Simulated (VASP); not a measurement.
Set up this calculation in VASP 6.6.1, as the native input.

```yaml
Task: single point
Functional: PBEsol
Potentials_or_basis: VASP PAW PBE potentials, release 64 (Th, N)
Cutoff: 520 eV
k_mesh: 9 × 9 × 9
Occupations: gaussian, width 0.02 eV
Spin: no spin polarisation
Dipole_correction: no
Further_INCAR_settings: ALGO = Normal; EDIFF = 1e-07; NBANDS = 37
```

The structure of Th3N4 lies in POSCAR:

```
Th3N4
1.0
    1.9269097775      1.1125018771      8.9738331545
   -1.9269097775      1.1125018771      8.9738331545
    0.0000000000     -2.2250037591      8.9738331539
Th N
3 4
Direct
    0.0000000000      0.0000000000      0.0000000000
    0.2223126369      0.2223126369      0.2223126369
    0.7776873631      0.7776873631      0.7776873631
    0.1323968969      0.1323968969      0.1323968969
    0.8676031031      0.8676031031      0.8676031031
    0.3770136831      0.3770136831      0.3770136831
    0.6229863169      0.6229863169      0.6229863169
```

The cell was built by a generator and needn't be a form met in nature.

These files were run (other wordings do the same):

INCAR

```
SYSTEM = Th3N4
PREC     = Accurate       ! precision mode
ENCUT    = 520            ! plane-wave cutoff, eV
EDIFF    = 1E-7           ! SCF threshold, eV
ISMEAR   = 0              ! smearing method
SIGMA    = 0.02           ! smearing width, eV
LREAL    = .False.        ! projectors in reciprocal space
LASPH    = .True.         ! aspherical terms in the spheres
NELM     = 60             ! most SCF steps
ALGO     = Normal         ! electronic algorithm
ISIF     = 2              ! what is computed and relaxed
LWAVE    = .False.        ! write WAVECAR
LCHARG   = .False.        ! write CHGCAR
GGA      = PS             ! functional
NBANDS   = 37             ! bands
```

KPOINTS

```
regular mesh
0
Gamma
  9 9 9
  0 0 0
```

Potentials or basis: VASP PAW PBE potentials, release 64 (Th, N).

Command:

```bash
$ cat potpaw_PBE.64/Th/POTCAR potpaw_PBE.64/N/POTCAR > POTCAR
$ mpirun -np 1 vasp_std > vasp.out
```

Results of the run:

| Item | Value |
| --- | --- |
| Pressure | 0.4 GPa |
| Largest force | 0.033 eV/Å |
| Band gap on the k mesh | 1.34 eV, indirect (least direct gap 1.82 eV) |

Caveat: the PAW data sets were made with another functional, which shifts forces and pressure a little; spin-orbit coupling is left out, which moves the levels of the heavy elements; an odd mesh through Γ misses points on the zone boundary, where band edges often lie.

It took 36 min on 1 thread of Intel(R) Xeon(R) Platinum 8488C (Sapphire Rapids), with other jobs on the host, peak memory 0.9 GiB.
